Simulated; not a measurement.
# Structure search for Mg2Ti2O3

These are results of DFT PBE, scalar-relativistic, plane waves, PAW, not measurements. Settings: cutoff 420 eV, Γ-centred meshes spaced at most about 0.3 Å⁻¹, and about 0.25 Å⁻¹ or finer for metals (2π included), Gaussian smearing. No spin polarisation.

The zero of energy is the elements' standard structures at the same level (O₂ as a molecule); no fitted shifts are applied.

These are static total energies at zero pressure. Only the structures computed here compete, so a lower one can exist. A magnetic state wasn't ruled out in cells without spin, among them R-3m, P-3m1, P4/mmm.

Invented guesses were relaxed alike, and ends that match in structure were merged. ΔE counts from the first row. Coordination counts O atoms around Mg and Ti (those within 1.25 times the shortest such distance or 1.15 times the sum of covalent radii, 1.27 where that leaves under three; a slash parts the counts of unlike sites). The ends were matched against large subsets of the Crystallography Open Database and the Materials Project, so a missing match doesn't prove that a structure is unreported.

| # | reached from | type and space group | atoms | Å³/atom | coordination | ΔE (meV/atom) | gap on mesh (eV) | in databases |
| --- | --- | --- | --- | --- | --- | --- | --- | --- |
| 1 | a cell proposed by chemical analogy | R-3m (No. 166) | 7 | 10.7 | Mg 6, Ti 3 | 0 | 0.00 | no match |
| 2 | a cell proposed by chemical analogy | P-3m1 (No. 164) | 7 | 11.0 | Mg 6, Ti 3 | 87 | 0.00 | no match |
| 3 | a cell proposed by chemical analogy | P4/mmm (No. 123) | 7 | 11.1 | Mg 4/6, Ti 4 | 240 | 0.00 | no match |

The lowest: Space group R-3m (No. 166), trigonal, a = 2.943 Å, c = 30.089 Å. Mg is surrounded by 6 O at 2.09–2.10 Å, 9 Mg at 2.94–3.00 Å and 3 Ti at 3.14 Å; Ti has 3 O at 2.22 Å, 9 Ti at 2.84–2.94 Å and 3 Mg at 3.14 Å; O on a site of symmetry 3m has 3 Mg at 2.09 Å and 3 Ti at 2.22 Å; O on a site of symmetry -3m is surrounded by 6 Mg at 2.10 Å. Its energy over the elements is −2.22 eV/atom. It lies below the elements, which doesn't yet make it stable against other compounds or structures. An observed structure of this formula, if there is one, may be missing.

```
Mg Ti O
1.0
     1.47137    0.84950   10.02952
    -1.47137    0.84950   10.02952
     0.00000   -1.69899   10.02952
Mg Ti O
2 2 3
Cartesian
  0.0000 0.0000 18.8213
  0.0000 0.0000 11.2672
  0.0000 0.0000 26.2089
  0.0000 0.0000 3.8796
  0.0000 0.0000 7.5794
  0.0000 0.0000 22.5091
  0.0000 0.0000 0.0000
```

The second: Space group P-3m1 (No. 164), trigonal, a = 2.953 Å, c = 10.154 Å. Mg has 6 O at 2.14–2.15 Å, 9 Mg at 2.95–3.12 Å and 3 Ti at 3.17 Å; Ti is surrounded by 3 O at 2.20 Å, 3 Ti at 2.77 Å, 6 Ti at 2.95 Å and 3 Mg at 3.17 Å; O on a site of symmetry 3m has 3 Mg at 2.14 Å and 3 Ti at 2.20 Å; O on a site of symmetry -3m has 6 Mg at 2.15 Å. Counting O atoms around Mg and Ti, the first and the second both have Mg 6, Ti 3. Cells relaxed within their symmetry can be saddle points.

```cif
data_structure
_symmetry_space_group_name_H-M 'P 1'
_symmetry_Int_Tables_number 1
_cell_length_a 2.9528
_cell_length_b 2.9528
_cell_length_c 10.1536
_cell_angle_alpha 90.000
_cell_angle_beta 90.000
_cell_angle_gamma 120.000
_cell_volume 76.67
loop_
_atom_site_label
_atom_site_type_symbol
_atom_site_fract_x
_atom_site_fract_y
_atom_site_fract_z
_atom_site_occupancy
Mg1 Mg 0.33333 0.66667 0.12880 1
Mg2 Mg 0.66667 0.33333 0.87120 1
Ti1 Ti 0.66667 0.33333 0.39226 1
Ti2 Ti 0.33333 0.66667 0.60774 1
O1 O 0.00000 0.00000 0.25606 1
O2 O 0.00000 0.00000 0.74394 1
O3 O 0.00000 0.00000 0.00000 1
```

Some types were kept out of the candidates beforehand, so the set may lack a known form.
